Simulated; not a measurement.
Below is a relaxed structure of Be3N2. The cell was found from a structure generator's guess, not taken from experiment.

All numbers below come from an electronic-structure code, DFT PBE, scalar-relativistic, plane waves, PAW. Cutoff 420 eV, Γ-centred mesh, Gaussian smearing, no spin polarisation.

```xyz
10
Lattice="2.2456 1.2965 3.8453 -2.2456 1.2965 3.8453 0.0000 -2.5930 3.8453" Properties=species:S:1:pos:R:3 pbc="T T T"
Be   -0.9309    1.2965    6.7293
Be   -0.6573   -1.4545    6.7293
Be    1.5883    0.1580    6.7293
Be   -1.5883   -0.1580    4.8067
Be    0.6573    1.4545    4.8067
Be    0.9309   -1.2965    4.8067
N     0.0000    0.0000    9.9538
N     0.0000    0.0000    7.3502
N     0.0000    0.0000    4.1858
N     0.0000    0.0000    1.5822
```

The zero of energy is the elements' standard structures at the same level (N₂ as a molecule); no fitted shifts are applied.

Problem. Find its symmetry and describe it.

Solution. R-3c (No. 167), the anti-corundum type. Conventional cell: a = 4.491 Å, c = 11.536 Å. Around Be lie 2 N at 1.71 Å and 2 N at 1.85 Å; around N lie 3 Be at 1.71 Å and 3 Be at 1.85 Å.

Problem. What is its formation energy per atom?

Solution. −0.842 eV/atom. A negative formation energy is needed for stability but isn't enough: competing phases decide.

Problem. Is it a metal?

Solution. No, the gap on the 6×6×6 mesh is 4.27 eV.

Problem. From what recipe could a structure generator have reached it?

Solution. One such recipe: 4-, 6-connected net, the two elements on its two kinds of vertex (R-3c, No. 167). Other recipes can lead to the same cell.

The last run used a 6×6×6 mesh for its 10-atom cell and Gaussian smearing of 0.02 eV. Kohn–Sham gaps at this level usually fall short of measured ones. Symmetry constrained the relaxation, so the result can be a saddle point.

Wall times with 10 atoms in the input, where recorded: PBE single point, 3.1 s; PBE cell relaxation (2 runs), 12 to 40 s each. They ran on one thread of Arm Neoverse V1. Launch command: `dft run input.yaml --threads 1 --pin off --max-ram 2560MiB --backend cpu --events-out ev --progress --plain --runs-dir out`. The times give a sense of scale, and aren't a controlled comparison. The hosts were shared with other jobs. The program was a development build.
